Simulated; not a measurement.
**72-atom supercell of rutile MgF2**

What do PBEsol, HSE06 and r²SCAN give for the perfect crystal in this cell, and at what cost?

All numbers are computed with an electronic-structure code (PAW, plane waves).

## (1) The system as built

72 atoms (24 Mg, 48 F); a = 9.277 Å, b = 9.277 Å, c = 9.187 Å, α = 90.00°, β = 90.00°, γ = 90.00°.

Plan of the steps: (2) PBEsol single point at the Γ point alone, on 1 × data-centre GPU with 8 threads; (3) HSE06 single point at the Γ point alone, on 1 × data-centre GPU with 8 threads; (4) r²SCAN single point at the Γ point alone, on 1 × data-centre GPU with 8 threads.

## (2) PBEsol single point

File in.yaml:

```yaml
crystal:
  lattice:
    - [9.277031, 0.000000, 0.000000]
    - [0.000000, 9.277031, 0.000000]
    - [0.000000, 0.000000, 9.187052]
  atoms:
    - { symbol: Mg, position: [0.000000, 0.000000, 0.000000] }
    - { symbol: Mg, position: [0.000000, 0.000000, 0.333333] }
    - { symbol: Mg, position: [0.000000, 0.000000, 0.666667] }
    - { symbol: Mg, position: [0.000000, 0.500000, 0.000000] }
    - { symbol: Mg, position: [0.000000, 0.500000, 0.333333] }
    - { symbol: Mg, position: [0.000000, 0.500000, 0.666667] }
    - { symbol: Mg, position: [0.500000, 0.000000, 0.000000] }
    - { symbol: Mg, position: [0.500000, 0.000000, 0.333333] }
    - { symbol: Mg, position: [0.500000, 0.000000, 0.666667] }
    - { symbol: Mg, position: [0.500000, 0.500000, 0.000000] }
    - { symbol: Mg, position: [0.500000, 0.500000, 0.333333] }
    - { symbol: Mg, position: [0.500000, 0.500000, 0.666667] }
    - { symbol: Mg, position: [0.250000, 0.250000, 0.166667] }
    - { symbol: Mg, position: [0.250000, 0.250000, 0.500000] }
    - { symbol: Mg, position: [0.250000, 0.250000, 0.833333] }
    - { symbol: Mg, position: [0.250000, 0.750000, 0.166667] }
    - { symbol: Mg, position: [0.250000, 0.750000, 0.500000] }
    - { symbol: Mg, position: [0.250000, 0.750000, 0.833333] }
    - { symbol: Mg, position: [0.750000, 0.250000, 0.166667] }
    - { symbol: Mg, position: [0.750000, 0.250000, 0.500000] }
    - { symbol: Mg, position: [0.750000, 0.250000, 0.833333] }
    - { symbol: Mg, position: [0.750000, 0.750000, 0.166667] }
    - { symbol: Mg, position: [0.750000, 0.750000, 0.500000] }
    - { symbol: Mg, position: [0.750000, 0.750000, 0.833333] }
    - { symbol: F, position: [0.151690, 0.151690, 0.000000] }
    - { symbol: F, position: [0.151690, 0.151690, 0.333333] }
    - { symbol: F, position: [0.151690, 0.151690, 0.666667] }
    - { symbol: F, position: [0.151690, 0.651690, 0.000000] }
    - { symbol: F, position: [0.151690, 0.651690, 0.333333] }
    - { symbol: F, position: [0.151690, 0.651690, 0.666667] }
    - { symbol: F, position: [0.651690, 0.151690, 0.000000] }
    - { symbol: F, position: [0.651690, 0.151690, 0.333333] }
    - { symbol: F, position: [0.651690, 0.151690, 0.666667] }
    - { symbol: F, position: [0.651690, 0.651690, 0.000000] }
    - { symbol: F, position: [0.651690, 0.651690, 0.333333] }
    - { symbol: F, position: [0.651690, 0.651690, 0.666667] }
    - { symbol: F, position: [0.348310, 0.348310, 0.000000] }
    - { symbol: F, position: [0.348310, 0.348310, 0.333333] }
    - { symbol: F, position: [0.348310, 0.348310, 0.666667] }
    - { symbol: F, position: [0.348310, 0.848310, 0.000000] }
    - { symbol: F, position: [0.348310, 0.848310, 0.333333] }
    - { symbol: F, position: [0.348310, 0.848310, 0.666667] }
    - { symbol: F, position: [0.848310, 0.348310, 0.000000] }
    - { symbol: F, position: [0.848310, 0.348310, 0.333333] }
    - { symbol: F, position: [0.848310, 0.348310, 0.666667] }
    - { symbol: F, position: [0.848310, 0.848310, 0.000000] }
    - { symbol: F, position: [0.848310, 0.848310, 0.333333] }
    - { symbol: F, position: [0.848310, 0.848310, 0.666667] }
    - { symbol: F, position: [0.098310, 0.401690, 0.166667] }
    - { symbol: F, position: [0.098310, 0.401690, 0.500000] }
    - { symbol: F, position: [0.098310, 0.401690, 0.833333] }
    - { symbol: F, position: [0.098310, 0.901690, 0.166667] }
    - { symbol: F, position: [0.098310, 0.901690, 0.500000] }
    - { symbol: F, position: [0.098310, 0.901690, 0.833333] }
    - { symbol: F, position: [0.598310, 0.401690, 0.166667] }
    - { symbol: F, position: [0.598310, 0.401690, 0.500000] }
    - { symbol: F, position: [0.598310, 0.401690, 0.833333] }
    - { symbol: F, position: [0.598310, 0.901690, 0.166667] }
    - { symbol: F, position: [0.598310, 0.901690, 0.500000] }
    - { symbol: F, position: [0.598310, 0.901690, 0.833333] }
    - { symbol: F, position: [0.401690, 0.098310, 0.166667] }
    - { symbol: F, position: [0.401690, 0.098310, 0.500000] }
    - { symbol: F, position: [0.401690, 0.098310, 0.833333] }
    - { symbol: F, position: [0.401690, 0.598310, 0.166667] }
    - { symbol: F, position: [0.401690, 0.598310, 0.500000] }
    - { symbol: F, position: [0.401690, 0.598310, 0.833333] }
    - { symbol: F, position: [0.901690, 0.098310, 0.166667] }
    - { symbol: F, position: [0.901690, 0.098310, 0.500000] }
    - { symbol: F, position: [0.901690, 0.098310, 0.833333] }
    - { symbol: F, position: [0.901690, 0.598310, 0.166667] }
    - { symbol: F, position: [0.901690, 0.598310, 0.500000] }
    - { symbol: F, position: [0.901690, 0.598310, 0.833333] }
kpoints:
  mp_grid: { grid: [1, 1, 1] }
hamiltonian:
  xc: pbesol
scf:
  occupations: { method: fermi_dirac, width: 0.01 }
output:
  forces: true
  eigenvalues: true
  stress: true
  populations: true
  eigenstates: { kpoints: [[0, 0, 0]], e_range: [-6.0, 6.0], localisation: true }
```

Log:

```text
Pseudopotentials: kind: paw
Functional definition: PBEsol
  exchange = pbesol_x
  correlation = pbesol_c
Crystal: 72 atoms, lattice volume = 790.668 Å³
Basis set: ecut = 420 eV, 15451 PW (Γ), exchange–correlation on 128×128×128 points (8 copies of the dense FFT grid, shifted against one another)
Bands: 360, of which v1, the nominal top of the filled ones, is band 288 counted from 1 (287 counted from 0)
Symmetry: 192 space group operations
Space group: P42/mnm (ITA 136), of the structure as read, at distance tolerance 9.2e-5 Å
k-points: 1
Non-local potential: Mg, projectors of the file, l = 0: 3, l = 1: 2, l = 2: 1
Non-local potential: F, projectors of the file, l = 0: 2, l = 1: 2, l = 2: 1
PAW form: soft (Blöchl's): semilocal exchange-correlation on the pseudo side does not see the compensation charge
PAW frozen core: Mg, regenerated for the run's functional, and the local potential with it (the file was generated under x = pbe(κ = 0.804, μ = 0.2195149727645171), c = pbe(β = 0.06672455060314922))
PAW frozen core: F, regenerated for the run's functional, and the local potential with it (the file was generated under x = pbe(κ = 0.804, μ = 0.2195149727645171), c = pbe(β = 0.06672455060314922))
PAW one-centre angular grid: Mg, 110 points (default); XC on 64 Gauss nodes
PAW one-centre angular grid: F, 110 points (default); XC on 64 Gauss nodes
Initial density: superposition of atomic densities (neutral atoms: chi_scale 0, normalization atom), corrected by the library's trained network
Initial wavefunctions: pseudopotential atomic-orbital guess
Functional: x = pbesol(κ = 0.804, μ = 0.12345679012345678), c = pbesol(β = 0.046)
SCF iter   1: F=—  HF=-84430.905034 eV  |F-HF|=—  |Δ(HF+E_count)|=         —  Δρ=1.43e-2  dr2=9.62e-1  ethr=1.77e-3  ⟨swp⟩=6.0  Hψ=1521  notcnv=0  defer=12
preconditioner: auto → Resta (q_TF=auto, 2.588 Å⁻¹)  ε∞=2.8  [insulator: Δε(μ)=6.734 eV  Ē_g=19.335 eV  σ=0.010 eV  W_gap=1.00  n_scr=250 (ndim 8)  ℏωp=25.9 eV  f_vac=0.093  D(μ)=0.00/eV (n_scr^D=0)  ε∞_Penn≈2.8]
SCF iter   2: F=—  HF=-84430.598214 eV  |F-HF|=—  |Δ(HF+E_count)|=   3.07e-1  Δρ=1.91e-3  dr2=8.74e-3  ethr=1.67e-4  ⟨swp⟩=2.0  Hψ=582  notcnv=0  defer=65
SCF iter   3: F=—  HF=-84430.599692 eV  |F-HF|=—  |Δ(HF+E_count)|=   1.48e-3  Δρ=7.72e-4  dr2=2.82e-3  ethr=1.52e-6  ⟨swp⟩=3.0  Hψ=584  notcnv=0  defer=65
SCF iter   4: F=—  HF=-84430.601742 eV  |F-HF|=—  |Δ(HF+E_count)|=   2.05e-3  Δρ=2.60e-4  dr2=3.15e-4  ethr=4.89e-7  ⟨swp⟩=1.0  Hψ=295  notcnv=0  defer=65
SCF iter   5: F=—  HF=-84430.598550 eV  |F-HF|=—  |Δ(HF+E_count)|=   3.19e-3  Δρ=3.71e-5  dr2=8.34e-6  ethr=5.47e-8  ⟨swp⟩=2.0  Hψ=492  notcnv=0  defer=65
SCF iter   6: F=—  HF=-84430.602278 eV  |F-HF|=—  |Δ(HF+E_count)|=   3.73e-3  Δρ=3.87e-6  dr2=1.01e-7  ethr=1.45e-9  ⟨swp⟩=2.0  Hψ=487  notcnv=0  defer=65
SCF iter   7: F=-84430.602278 eV  HF=-84430.602278 eV  |F-HF|=6.14e-9  |Δ(HF+E_count)|=   1.12e-7  Δρ=7.26e-7  dr2=4.57e-9  ethr=1.74e-11  ⟨swp⟩=15.0  Hψ=2211  notcnv=0
SCF 1 converged in 7 iterations: F = -84430.602278 eV  dr2 = 4.57e-9
NSCF: frozen V_eff on 1 k-points
SCF converged after 7 iterations
Free energy (F): -84430.602278 eV
Harris-Foulkes:  -84430.602278 eV  (|F-HF|=6.14e-9)
Internal energy: -84430.602278 eV  (E = F + TS)
E sigma→0 (E₀):  -84430.602278 eV
Fermi energy:    5.705725 eV
--- Per-component energies (eV) ---
  E_band       = -9866.405465
  E_kinetic    = 11808.557764
  E_local      = -63831.526998  (includes V_loc(G=0)·N_el)
  E_nonlocal   = 5840.336334
  E_hartree    = 22963.308300
  E_xc         = -4495.923226
  E_vxc        = -5804.905695  (∫ρ·V_xc dr)
  E_paw        = -16053.987590  (= ΣΔE_a)
  E_vpaw       = -3805.576291  (= ΣTr[D̂ρ^β])
  E_aug_tail   = 0.098997  (compensation charges beyond the density's cutoff)
  E_ewald      = -40664.915800
  E_core_change = 3.449941  (= ΣΔE_core)
  E_smearing   = -0.000000  (= −TS)
  E_closure    = -0.000000  (closes the sum)
  Σ components = -84430.602278   (vs F -84430.602278, Δ=0.00e0)
--- Forces (eV/Å), atoms counted from 1 ---
  atom   1  Mg    -0.00000000     0.00000000     0.00000000
  atom   2  Mg     0.00000000     0.00000000    -0.00000000
  atom   3  Mg    -0.00000000     0.00000000    -0.00000000
  atom   4  Mg    -0.00000000     0.00000000    -0.00000000
  atom   5  Mg    -0.00000000     0.00000000    -0.00000000
  atom   6  Mg    -0.00000000     0.00000000     0.00000000
  atom   7  Mg     0.00000000     0.00000000    -0.00000000
  atom   8  Mg     0.00000000     0.00000000    -0.00000000
  atom   9  Mg     0.00000000     0.00000000    -0.00000000
  atom  10  Mg    -0.00000000     0.00000000    -0.00000000
  atom  11  Mg    -0.00000000     0.00000000     0.00000000
  atom  12  Mg     0.00000000     0.00000000    -0.00000000
  atom  13  Mg     0.00000000    -0.00000000     0.00000000
  atom  14  Mg     0.00000000    -0.00000000    -0.00000000
  atom  15  Mg     0.00000000    -0.00000000     0.00000000
  atom  16  Mg     0.00000000     0.00000000    -0.00000000
  atom  17  Mg     0.00000000     0.00000000    -0.00000000
  atom  18  Mg     0.00000000    -0.00000000     0.00000000
  atom  19  Mg    -0.00000000     0.00000000    -0.00000000
  atom  20  Mg    -0.00000000    -0.00000000     0.00000000
  atom  21  Mg     0.00000000     0.00000000     0.00000000
  atom  22  Mg    -0.00000000     0.00000000    -0.00000000
  atom  23  Mg     0.00000000    -0.00000000     0.00000000
  atom  24  Mg     0.00000000    -0.00000000    -0.00000000
  atom  25  F      0.00265899     0.00265899    -0.00000000
  atom  26  F      0.00265899     0.00265899     0.00000000
  atom  27  F      0.00265899     0.00265899    -0.00000000
  atom  28  F      0.00265899     0.00265899     0.00000000
  atom  29  F      0.00265899     0.00265899    -0.00000000
  atom  30  F      0.00265899     0.00265899    -0.00000000
  atom  31  F      0.00265899     0.00265899     0.00000000
  atom  32  F      0.00265899     0.00265899    -0.00000000
  atom  33  F      0.00265899     0.00265899    -0.00000000
  atom  34  F      0.00265899     0.00265899     0.00000000
  atom  35  F      0.00265899     0.00265899    -0.00000000
  atom  36  F      0.00265899     0.00265899     0.00000000
  atom  37  F     -0.00265899    -0.00265899     0.00000000
  atom  38  F     -0.00265899    -0.00265899    -0.00000000
  atom  39  F     -0.00265899    -0.00265899    -0.00000000
  atom  40  F     -0.00265899    -0.00265899     0.00000000
  atom  41  F     -0.00265899    -0.00265899    -0.00000000
  atom  42  F     -0.00265899    -0.00265899    -0.00000000
  atom  43  F     -0.00265899    -0.00265899     0.00000000
  atom  44  F     -0.00265899    -0.00265899    -0.00000000
  atom  45  F     -0.00265899    -0.00265899     0.00000000
  atom  46  F     -0.00265899    -0.00265899     0.00000000
  atom  47  F     -0.00265899    -0.00265899     0.00000000
  atom  48  F     -0.00265899    -0.00265899     0.00000000
  atom  49  F     -0.00265899     0.00265899     0.00000000
  atom  50  F     -0.00265899     0.00265899    -0.00000000
  atom  51  F     -0.00265899     0.00265899    -0.00000000
  atom  52  F     -0.00265899     0.00265899    -0.00000000
  atom  53  F     -0.00265899     0.00265899    -0.00000000
  atom  54  F     -0.00265899     0.00265899     0.00000000
  atom  55  F     -0.00265899     0.00265899     0.00000000
  atom  56  F     -0.00265899     0.00265899     0.00000000
  atom  57  F     -0.00265899     0.00265899     0.00000000
  atom  58  F     -0.00265899     0.00265899     0.00000000
  atom  59  F     -0.00265899     0.00265899    -0.00000000
  atom  60  F     -0.00265899     0.00265899    -0.00000000
  atom  61  F      0.00265899    -0.00265899     0.00000000
  atom  62  F      0.00265899    -0.00265899     0.00000000
  atom  63  F      0.00265899    -0.00265899     0.00000000
  atom  64  F      0.00265899    -0.00265899     0.00000000
  atom  65  F      0.00265899    -0.00265899     0.00000000
  atom  66  F      0.00265899    -0.00265899     0.00000000
  atom  67  F      0.00265899    -0.00265899    -0.00000000
  atom  68  F      0.00265899    -0.00265899    -0.00000000
  atom  69  F      0.00265899    -0.00265899    -0.00000000
  atom  70  F      0.00265899    -0.00265899    -0.00000000
  atom  71  F      0.00265899    -0.00265899    -0.00000000
  atom  72  F      0.00265899    -0.00265899    -0.00000000
  max |Σ_I F_I| component: 7.98e-17 eV/Å
--- Stress (GPa, compression-positive) ---
       -0.008074      -0.000000       0.000000
        0.000000      -0.008074      -0.000000
        0.000000       0.000000       0.141292
  P = ⅓ Tr σ = 0.0417 GPa (0.417 kbar)
--- Band table (eV) ---
  k-point 0: bands = ["-68.1946", "-68.1941", "-68.1941", "-68.1941", "-68.1941", "-68.1941", "-68.1941", "-68.1937", "-68.1927", "-68.1927", "-68.1924", "-68.1924", "-68.1924", "-68.1924", "-68.1924", "-68.1924", "-68.1924", "-68.1924", "-68.1924", "-68.1924", "-68.1924", "-68.1924", "-68.1922", "-68.1922", "-35.1691", "-35.1691", "-35.1691", "-35.1691", "-35.1691", "-35.1691", "-35.1691", "-35.1691", "-35.1681", "-35.1681", "-35.1672", "-35.1672", "-35.1672", "-35.1672", "-35.1669", "-35.1669", "-35.1665", "-35.1665", "-35.1662", "-35.1662", "-35.1630", "-35.1630", "-35.1630", "-35.1630", "-35.1570", "-35.1570", "-35.1570", "-35.1570", "-35.1566", "-35.1566", "-35.1566", "-35.1566", "-35.1552", "-35.1552", "-35.1552", "-35.1552", "-35.1552", "-35.1552", "-35.1552", "-35.1552", "-35.1437", "-35.1437", "-35.1437", "-35.1437", "-35.1403", "-35.1403", "-35.1402", "-35.1402", "-35.1402", "-35.1402", "-35.1401", "-35.1401", "-35.1401", "-35.1401", "-35.1399", "-35.1399", "-35.1399", "-35.1399", "-35.1399", "-35.1399", "-35.1399", "-35.1399", "-35.1399", "-35.1399", "-35.1357", "-35.1339", "-35.1339", "-35.1339", "-35.1339", "-35.1339", "-35.1339", "-35.1321", "-18.3454", "-17.9931", "-17.9931", "-17.9833", "-17.9833", "-17.9833", "-17.9833", "-17.8676", "-17.8676", "-17.7657", "-17.7657", "-17.7657", "-17.7657", "-17.7657", "-17.7657", "-17.7657", "-17.7657", "-17.7188", "-17.7188", "-17.7188", "-17.7188", "-17.5642", "-17.5642", "-17.5364", "-17.5364", "-17.5120", "-17.5120", "-17.5120", "-17.5120", "-17.5111", "-17.5111", "-17.4672", "-17.4672", "-17.4672", "-17.4672", "-17.4672", "-17.4672", "-17.4672", "-17.4672", "-17.4662", "-17.4662", "-17.4662", "-17.4662", "-17.4531", "-17.4395", "-17.4395", "-17.4395", "-17.4395", "-1.8197", "-1.3139", "-1.3139", "-1.3139", "-1.3139", "-1.2130", "-1.2130", "-1.0655", "-1.0655", "-1.0655", "-1.0655", "-0.8530", "-0.8530", "-0.7419", "-0.7419", "-0.7419", "-0.7419", "-0.7419", "-0.7419", "-0.7419", "-0.7419", "-0.6212", "-0.6212", "-0.6212", "-0.6212", "-0.6212", "-0.6212", "-0.6212", "-0.6212", "-0.5497", "-0.5497", "-0.5497", "-0.5497", "-0.2705", "-0.2705", "-0.2348", "-0.1269", "-0.1269", "0.1447", "0.1447", "0.1777", "0.1777", "0.2080", "0.2080", "0.2080", "0.2080", "0.2226", "0.2226", "0.2226", "0.2226", "0.2226", "0.2226", "0.2226", "0.2226", "0.2584", "0.2584", "0.3619", "0.3870", "0.4510", "0.4510", "0.4854", "0.4854", "0.4854", "0.4854", "0.6707", "0.6707", "0.6707", "0.6707", "0.6856", "0.6856", "0.6856", "0.6856", "0.7911", "0.7911", "0.7911", "0.7911", "0.8535", "0.8535", "0.8535", "0.8535", "0.8940", "0.8940", "0.8940", "0.8940", "0.9628", "0.9628", "0.9880", "0.9880", "0.9976", "0.9976", "0.9976", "0.9976", "0.9976", "0.9976", "0.9976", "0.9976", "1.0405", "1.0405", "1.2837", "1.2837", "1.2837", "1.2837", "1.3195", "1.3195", "1.4075", "1.4075", "1.4075", "1.4075", "1.4075", "1.4075", "1.4075", "1.4075", "1.4906", "1.4906", "1.5306", "1.6073", "1.6073", "1.6073", "1.6073", "1.6144", "1.6144", "1.6144", "1.6144", "1.7162", "1.7162", "1.7162", "1.7162", "1.7178", "1.7178", "1.7178", "1.7178", "1.7178", "1.7178", "1.7178", "1.7178", "1.7252", "1.7252", "1.8810", "1.8810", "1.8810", "1.8810", "1.9420", "1.9420", "2.2608", "9.1507", "11.5533", "11.5533", "11.5533", "11.5533", "11.7694", "11.7694", "13.2525", "13.2525", "13.3333", "13.3333", "13.4346", "13.4346", "13.4346", "13.4346", "13.4346", "13.4346", "13.4346", "13.4346", "14.2700", "14.2700", "14.6163", "14.6163", "14.6163", "14.6163", "14.7188", "14.7188", "14.7188", "14.7188", "15.5202", "15.5202", "15.5202", "15.5202", "15.6290", "15.6290", "15.7598", "16.1684", "16.1684", "16.1684", "16.1684", "16.4608", "16.7194", "16.7194", "16.7194", "16.7194", "16.7194", "16.7194", "16.7194", "16.7194", "16.7696", "16.7696", "17.5587", "17.5587", "17.5587", "17.5587", "17.6099", "17.6099", "17.6099", "17.6099", "17.6431", "17.6431", "17.6431", "17.6431", "17.6431", "17.6431", "17.6431", "17.6431", "17.7265", "17.7265", "17.7345", "17.7345", "17.7345"]
--- Löwdin populations: 72 sites ---
  site symbol       q [e]
     0     Mg      8.3510
     1     Mg      8.3510
     2     Mg      8.3510
     3     Mg      8.3510
     4     Mg      8.3510
     5     Mg      8.3510
     6     Mg      8.3510
     7     Mg      8.3510
     8     Mg      8.3510
     9     Mg      8.3510
    10     Mg      8.3510
    11     Mg      8.3510
    12     Mg      8.3510
    13     Mg      8.3510
    14     Mg      8.3510
    15     Mg      8.3510
    16     Mg      8.3510
    17     Mg      8.3510
    18     Mg      8.3510
    19     Mg      8.3510
    20     Mg      8.3510
    21     Mg      8.3510
    22     Mg      8.3510
    23     Mg      8.3510
    24      F      7.7721
    25      F      7.7721
    26      F      7.7721
    27      F      7.7721
    28      F      7.7721
    29      F      7.7721
    30      F      7.7721
    31      F      7.7721
    32      F      7.7721
    33      F      7.7721
    34      F      7.7721
    35      F      7.7721
    36      F      7.7721
    37      F      7.7721
    38      F      7.7721
    39      F      7.7721
    40      F      7.7721
    41      F      7.7721
    42      F      7.7721
    43      F      7.7721
    44      F      7.7721
    45      F      7.7721
    46      F      7.7721
    47      F      7.7721
    48      F      7.7721
    49      F      7.7721
    50      F      7.7721
    51      F      7.7721
    52      F      7.7721
    53      F      7.7721
    54      F      7.7721
    55      F      7.7721
    56      F      7.7721
    57      F      7.7721
    58      F      7.7721
    59      F      7.7721
    60      F      7.7721
    61      F      7.7721
    62      F      7.7721
    63      F      7.7721
    64      F      7.7721
    65      F      7.7721
    66      F      7.7721
    67      F      7.7721
    68      F      7.7721
    69      F      7.7721
    70      F      7.7721
    71      F      7.7721
  spilling = 0.004369 (of n_electrons = 576.000000)
```

Wall time 3 s (1 × data-centre GPU with 8 threads, shared host); peak host memory 1.9 GiB.

At the Γ point alone the filled levels end at 2.261 eV and the empty ones begin at 9.151 eV, a spacing of 6.89 eV.

The states next to the gap (eigenstates.tsv), from the top filled level:

```
level (eV)  spin  filling  atoms sharing it  main element  its share  largest atom
     -0.38  both     2.00              25.0             F       0.99             –
     -0.38  both     2.00              25.4             F       0.99             –
     -0.38  both     2.00              25.9             F       0.99             –
     -0.38  both     2.00              28.9             F       0.99             –
     -0.32  both     2.00              47.0             F       0.98             –
     -0.32  both     2.00              47.0             F       0.98             –
      0.00  both     2.00              48.5             F       1.00             –
      6.89  both     0.00              71.3             F       0.71             –
```

(Part 1 of 3 ends here.)
